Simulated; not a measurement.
## Calculated with an electronic-structure code: CrO2, relaxation

input.yaml:

```yaml
crystal:
  lattice:
    - [4.46226265, 0.0, 0.0]
    - [0.0, 4.46226265, 0.0]
    - [0.0, 0.0, 2.93327583]
  atoms:
    - { symbol: Cr, position: [0.0, 0.0, 0.0], spin: 2.0 }
    - { symbol: Cr, position: [0.5, 0.5, 0.5], spin: 2.0 }
    - { symbol: O, position: [0.304, 0.304, 0.0] }
    - { symbol: O, position: [0.696, 0.696, 0.0] }
    - { symbol: O, position: [0.804, 0.196, 0.5] }
    - { symbol: O, position: [0.196, 0.804, 0.5] }
kpoints:
  mp_grid: { grid: [5, 5, 8], shift: [0, 0, 0] }
magnetization:
  spin_polarized: true
scf:
  occupations: { method: fermi_dirac }
  lower_state_search: "off"
hamiltonian:
  pseudopotentials: { kind: paw }
  xc: r2scan
  hubbard:
    projectors: all-electron-ortho-atomic
    sites: [{ species: Cr, l: d, u_eff: 6.45 }]
basis:
  ecutwfc: 500
  fft_grid_basis: typed
relax:
  max_steps: 40
  cell: { p_target: 0.0 }
output:
  forces: true
  stress: true
  eigenvalues: true
  bader: true
  populations: true
  elf: true
  write_potential: true
  volumetric_format: npy
  dos:
    e_range: [-12, 8]
    de: 0.05
    projected: { site_lists: { Cr: [Cr], O: [O] } }
checkpoint:
  read: saved_state
```

The command:

```bash
dft run input.yaml --threads 2 --pin off --max-ram 4096MiB --backend cpu --events-out ev --progress --plain --runs-dir out
```

Origin of the cell: a known structure type with other elements, at an estimated volume, so it need not be a known compound.

The smearing width isn't typed, so it takes its default of 0.1 eV.

The saved state is a converged single point of the same cell, with its larger moments on Cr1 up, Cr2 up, O3 down, O4 down, O5 down, O6 down.

Steps («new basis» is an SCF on plane waves selected anew at the same cell):

```
step  ΔF (meV/atom)  max force component (eV/Å)  P (GPa)  volume (Å³)  SCF iterations   step was
   1            0.0                       0.191    12.72        58.41              10   accepted
   2          -17.9                       0.116     6.32        60.21              10   accepted
   3          -24.5                       0.020     0.59        62.10              10   accepted
   4          -24.6                       0.000     0.00        62.30               7   accepted
   5          -25.1                       0.001    -0.02        62.30              11  new basis
   6          -25.1                       0.000     0.00        62.29               5   accepted
   7          -25.1                       0.000     0.00        62.29               6  new basis
```

The starting structure.

Space group P4_2/mnm (No. 136); the run's cell has a = 4.462 Å, b = 4.462 Å, c = 2.933 Å, α = 90.00°, β = 90.00°, γ = 90.00°. Shortest distances: Cr–O 1.92 Å, O–O 2.47 Å, Cr–Cr 2.93 Å.

After:

Space group P4_2/mnm (No. 136); the run's cell has a = 4.549 Å, b = 4.549 Å, c = 3.009 Å, α = 90.00°, β = 90.00°, γ = 90.00°. Shortest distances: Cr–O 1.95 Å, O–O 2.53 Å, Cr–Cr 3.01 Å.

```xyz
6
Lattice="4.5494 0.0000 0.0000 0.0000 4.5494 0.0000 0.0000 0.0000 3.0095" Properties=species:S:1:pos:R:3 pbc="T T T"
Cr    0.0000    0.0000    0.0000
Cr    2.2747    2.2747    1.5047
O     1.3807    1.3807    0.0000
O     3.1687    3.1687    0.0000
O     3.6554    0.8940    1.5047
O     0.8940    3.6554    1.5047
```

| Item | Value |
| --- | --- |
| Free energy lowered by | 25.1 meV/atom |
| Volume change | 6.65 % |
| Final pressure | 0.00 GPa |
| Relaxation steps listed | 7 |
| Site moments at the end (small spheres, which read low) | Cr1 +2.4, Cr2 +2.4, O3 -0.5, O4 -0.5, O5 -0.5, O6 -0.5 μB |
| Total moment | 4.00 μB |

Caveats: the magnetic state was chosen at the start cell and may not be the lowest after relaxing; the relaxation held the start's symmetry, so the end may be a saddle point.

The run took 2.1 min on 2 threads of AMD EPYC 7R43 64-Core Processor (Zen 3), with other jobs on the host, peak memory 0.71 GiB, from a saved density.
